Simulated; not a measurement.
The cell is a 12-atom cell of HfSnO4 built on monoclinic HfO2 (relaxed group P2/c); cell and atoms were relaxed with r2SCAN. Space group P2/c (No. 13), monoclinic; conventional cell a = 4.829 Å, b = 5.740 Å, c = 5.235 Å, β = 91.1°, 12.09 Å³ an atom. Around Hf lie 6 O at 2.05–2.15 Å; around Sn lie 6 O at 2.03–2.12 Å; around O lie 1 Hf at 2.05 Å and 2 Sn at 2.07–2.12 Å; around O lie 1 Sn at 2.03 Å and 2 Hf at 2.07–2.15 Å.

The questions ask for values computed with a PAW code on this geometry. The cell comes from a prototype generator: it can be a known phase or a hypothetical one. No magnetic order is allowed.

Given (6×6×4 mesh): With r2SCAN the valence top lies at k = (0.130, 0.349, 0) and the conduction bottom at Γ, 4.12 eV higher; the smallest vertical gap, at Γ, is 4.19 eV.

(1) What does PBE+SOC give for the gap (6×6×4 mesh)?

(2) What does HSE06 give for the gap (4×4×4 mesh)?

(3) What does PBE0 give for the gap (4×4×4 mesh)?

(4) What are ε∞ and the Born charges with r2SCAN?

Results:

(1) The PBE+SOC gap is indirect, 3.46 eV (k = (0.130, 0.349, 0) to Γ), below the direct gap of 3.54 eV at Γ. The gap differs by -0.66 eV from r2SCAN's.

(2) With HSE06 the valence top lies at k = (0.130, 0.349, 0) and the conduction bottom at Γ, 5.20 eV higher; the smallest vertical gap, at Γ, is 5.25 eV. The gap differs by +1.08 eV from r2SCAN's.

(3) With PBE0 the valence top lies at k = (0.130, 0.349, 0) and the conduction bottom at Γ, 5.95 eV higher; the smallest vertical gap, at Γ, is 5.99 eV. The gap differs by +1.83 eV from r2SCAN's.

(4) The clamped-ion dielectric constant comes out as a tensor with principal values 4.13, 4.18, 4.37. Born charges, averaged over directions: Hf +5.27, Sn +4.46, O -2.48 to -2.39 e. The program notes that the ground state's band table doesn't vouch for all the bands that the response reads.

Only the levels marked +SOC include spin-orbit coupling.

Where an edge lies off the special points, it is a point of the mesh or the k point where a search put PBE's edge or least direct gap, reused for the other functionals, whose own edges may lie a little apart.

Coordinates of k points refer to the reciprocal vectors of the primitive cell of the runs.

The meshes of the hybrids are coarse, so their gaps aren't converged to the digits shown.

PBE's own run along the path (3.46 eV) came before the search for the edges and missed one, so it isn't listed.

Run times: 8 timed runs behind this (inputs of 12 atoms) needed 9.5 s to 5.7 min of wall time each (median 72 s), on one NVIDIA H100 GPU, with 2 threads of AMD EPYC 7R13 (Zen 3). Among them: r2SCAN single point, 9.5 s; PBE band structure, 21 s; r2SCAN relaxation, 32 s; HSE06 single point, 1.9 min; PBE0 single point, 2 min; PBE relaxation, 5.7 min. The times give a sense of scale, and aren't a controlled comparison. The hosts were shared with other jobs. The program was a development build.
